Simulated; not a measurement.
**What a trial cell of Zr₂V relaxes into**

Theory: DFT PBE, scalar-relativistic, plane waves, PAW. Cutoff 420 eV, Γ-centred k mesh, Gaussian smearing, no spin polarisation in the final step.

Zr₂V was placed on the cuprite structure type (Pn-3m, No. 224), with V in place of O, Zr in place of Cu, at a guessed volume.

```yaml
crystal:
  lattice:
    - [4.68068, 0.00000, 0.00000]
    - [0.00000, 4.68068, 0.00000]
    - [0.00000, 0.00000, 4.68068]
  atoms:
    - { symbol: Zr, position: [0.25000, 0.25000, 0.25000] }
    - { symbol: Zr, position: [0.25000, 0.75000, 0.75000] }
    - { symbol: Zr, position: [0.75000, 0.75000, 0.25000] }
    - { symbol: Zr, position: [0.75000, 0.25000, 0.75000] }
    - { symbol: V, position: [0.00000, 0.00000, 0.00000] }
    - { symbol: V, position: [0.50000, 0.50000, 0.50000] }
```

Steps on the 4×4×4 mesh (6 atoms). 8 of 8 steps are shown, and the free energy counts from the last. Trial steps that were taken back and renewals of the plane-wave basis can be among the rows.

```
step  ΔF (meV/atom) V (Å³/atom) P (GPa)
   1         1206.1        17.09    56.91
   2          501.8        19.71    31.01
   3          127.8        22.59    12.18
   4           28.2        24.94     2.13
   5           24.5        25.50     0.19
   6            2.7        25.50     1.56
   7            0.1        25.98     0.27
   8            0.0        25.98     0.27
```

A final relaxation ran on a 8×8×8 mesh. The relaxed crystal, Pn-3m (No. 224):

```cif
data_structure
_symmetry_space_group_name_H-M 'Pn-3m:1'
_symmetry_Int_Tables_number 224
_cell_length_a 5.3848
_cell_length_b 5.3848
_cell_length_c 5.3848
_cell_angle_alpha 90.000
_cell_angle_beta 90.000
_cell_angle_gamma 90.000
_cell_volume 156.14
loop_
_atom_site_label
_atom_site_type_symbol
_atom_site_symmetry_multiplicity
_atom_site_Wyckoff_symbol
_atom_site_fract_x
_atom_site_fract_y
_atom_site_fract_z
_atom_site_occupancy
Zr1 Zr 4 b 0.25000 0.25000 0.25000 1
V1 V 2 a 0.00000 0.00000 0.00000 1
```

```
Volume per atom          : 26.02 Å³
Density                  : 4.96 g/cm³
Energy over the elements : 1.48 eV/atom
Gap on the 8×8×8 mesh    : 0 eV (a metal)
```

The zero of energy is the elements' standard structures at the same level; no fitted shifts are applied.

The final run used a 8×8×8 mesh on its 6-atom cell and 0.10 eV smearing. The k mesh leaves about 4 meV/atom of noise in metals.

A later test with randomly moved atoms lowered the energy by 1343 meV/atom on a coarse mesh, so it isn't stable against such moves and is likely a saddle point held by symmetry.

Cost: 6 runs of about 12 core-minutes in all, on Intel Xeon Platinum 8488C (Sapphire Rapids) (shared hosts).